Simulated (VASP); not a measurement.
Crystal: TiI2.

```xyz
3
Lattice="0.0000 3.6670 3.6670 3.6670 0.0000 3.6670 3.6670 3.6670 0.0000" Properties=species:S:1:pos:R:3 pbc="T T T"
Ti    0.0000    0.0000    0.0000
I     1.8335    1.8335    1.8335
I     5.5006    5.5006    5.5006
```

The cell comes from a database or a generator and needn't be the stable form of this composition.

- Program: VASP 6.6.1
- Task: relaxation of cell and atoms
- Functional: PBE
- Dispersion: D3(BJ)
- Potentials or basis: VASP PAW PBE potentials, release 64 (Ti_sv, I)
- Cutoff: 600 eV
- k mesh: 6 × 6 × 6
- Occupations: fermi-dirac, width 0.05 eV
- Spin: no spin polarisation

At the start: pressure -4.6 GPa; volume 32.87 Å³/atom.

Task: Where does the relaxation end?

Result: Over 3 steps the energy falls by 72.8 meV/atom and the volume is 28.50 Å³/atom (-13.3 %); space group Fm-3m (No. 225, to 0.05 Å).

Step by step:
```tsv
step	energy change (eV)	largest force (eV/Å)	pressure (GPa)	volume (Å³)
1	0.0000	0.0000	-4.61	98.62
2	-0.2182	0.0000	-0.12	85.73
3	-0.2183	0.0000	-0.02	85.51
```

Final structure:
```
Ti I
1.0
     0.00000    3.49673    3.49673
     3.49673    0.00000    3.49673
     3.49673    3.49673    0.00000
Ti I
1 2
Cartesian
  0.0000 0.0000 0.0000
  1.7484 1.7484 1.7484
  5.2451 5.2451 5.2451
```

Caveat: pairwise dispersion overbinds metals, which lowers pressure and volume.

The PBE+D3(BJ) cell relaxation behind this (3 atoms in its input) took 46 s of wall time on one MPI rank of Intel Xeon 6975P-C (Granite Rapids). Command: `mpirun -np 1 vasp_std > vasp.out`. The host was shared with other jobs, which can slow a run.
